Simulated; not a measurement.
Input

```yaml
crystal:
  lattice:
    - [2.2498441333, 0.0, 0.0]
    - [0.0, 2.2498441333, 0.0]
    - [0.0, 0.0, 2.2498441333]
  atoms:
    - { symbol: Co, position: [0.0, 0.0, 0.0] }
hamiltonian:
  xc: pbesol
  pseudopotentials:
    kind: paw
    paw:
      Co: "pseudopotentials/Co.paw"
basis:
  ecutwfc: 420
  fft_grid_basis: typed
kpoints:
  mp_grid: { grid: [23, 23, 23], shift: [0, 0, 0] }
magnetization:
  spin_polarized: false
scf:
  occupations: { method: fermi_dirac, width: 0.1 }
```

Output

```
Warning: the record states the generating functional pbe (its physics header spells it `PBE`), which answers neither for hamiltonian.xc's functional nor for the pbesol family's — results may be inconsistent (PPs are generated against a specific XC)
Engine: dft, aarch64-unknown-linux-gnu
Pseudopotentials: kind: paw
Pseudopotential: Co, paw, valence charge 17, recommended cutoff 420 eV (normal) 
Functional definition: PBEsol
  exchange = pbesol_x
  correlation = pbesol_c
Crystal: 1 atoms, lattice volume = 11.388 Å³
Basis set: ecut = 420 eV, 251 PW (Γ)
Bands: 13, of which v1, the nominal top of the filled ones, is band 9 counted from 1 (8 counted from 0)
Symmetry: 48 space group operations
Space group: Pm-3m (ITA 221), of the structure as read, at distance tolerance 2.2e-5 Å
k-points: 364 of 12167
Non-local potential: Co, projectors of the file, l = 0: 3, l = 1: 2, l = 2: 3, l = 3: 1
PAW form: soft (Blöchl's): semilocal exchange-correlation on the pseudo side does not see the compensation charge
PAW frozen core: Co, regenerated for the run's functional, and the local potential with it (the file was generated under x = pbe(κ = 0.804, μ = 0.2195149727645171), c = pbe(β = 0.06672455060314922))
PAW one-centre angular grid: Co, 590 points (default); XC on 64 Gauss nodes
Initial density: superposition of atomic densities (neutral atoms: chi_scale 0, normalization atom), corrected by the library's trained network
Initial wavefunctions: pseudopotential atomic-orbital guess
Functional: x = pbesol(κ = 0.804, μ = 0.12345679012345678), c = pbesol(β = 0.046)
SCF iter   1: F=—  HF=-5091.972491 eV  |F-HF|=—  |Δ(HF+E_count)|=         —  Δρ=3.05e-2  dr2=5.81e-2  ethr=1.77e-3  ⟨swp⟩=5.0  Hψ=23847  notcnv=0
SCF iter   2: F=—  HF=-5091.962716 eV  |F-HF|=—  |Δ(HF+E_count)|=   9.78e-3  Δρ=1.30e-2  dr2=1.21e-2  ethr=3.42e-4  ⟨swp⟩=2.0  Hψ=8725  notcnv=0
SCF iter   3: F=—  HF=-5091.960425 eV  |F-HF|=—  |Δ(HF+E_count)|=   2.29e-3  Δρ=1.13e-3  dr2=1.09e-4  ethr=7.11e-5  ⟨swp⟩=1.5  Hψ=5336  notcnv=0
SCF iter   4: F=—  HF=-5091.960401 eV  |F-HF|=—  |Δ(HF+E_count)|=   2.41e-5  Δρ=1.59e-4  dr2=4.39e-7  ethr=6.43e-7  ⟨swp⟩=2.4  Hψ=7568  notcnv=0
SCF iter   5: F=—  HF=-5091.960408 eV  |F-HF|=—  |Δ(HF+E_count)|=   7.05e-6  Δρ=2.10e-5  dr2=1.12e-8  ethr=2.58e-9  ⟨swp⟩=2.0  Hψ=5528  notcnv=0
SCF iter   6: F=-5091.960408 eV  HF=-5091.960408 eV  |F-HF|=3.18e-11  |Δ(HF+E_count)|=   2.94e-9  Δρ=1.88e-6  dr2=1.23e-10  ethr=6.57e-11  ⟨swp⟩=1.0  Hψ=13470  notcnv=0
SCF 1 converged in 6 iterations: F = -5091.960408 eV  dr2 = 1.23e-10
SCF converged after 6 iterations
Free energy (F): -5091.960408 eV
Harris-Foulkes:  -5091.960408 eV  (|F-HF|=3.18e-11)
Internal energy: -5091.871861 eV  (E = F + TS)
E sigma→0 (E₀):  -5091.916134 eV
Entropy (-TS):   -0.088547 eV (-88.547 meV/atom)
Fermi energy:    17.425485 eV
--- Per-component energies (eV) ---
  E_band       = -261.796716
  E_kinetic    = 456.870657
  E_local      = -3001.188816  (includes V_loc(G=0)·N_el)
  E_nonlocal   = 459.043493
  E_hartree    = 1260.331837
  E_xc         = -157.554409
  E_vxc        = -204.272079  (∫ρ·V_xc dr)
  E_paw        = -1485.513212  (= ΣΔE_a)
  E_vpaw       = -492.913166  (= ΣTr[D̂ρ^β])
  E_aug_tail   = 0.000058  (compensation charges beyond the density's cutoff)
  E_ewald      = -2624.049888
  E_core_change = 0.188419  (= ΣΔE_core)
  E_smearing   = -0.088547  (= −TS)
  E_closure    = 0.000000  (closes the sum)
  Σ components = -5091.960408   (vs F -5091.960408, Δ=0.00e0)
```

The run behind this took 1.8 s of wall time on 2 threads (processor not recorded). The program was a development build.
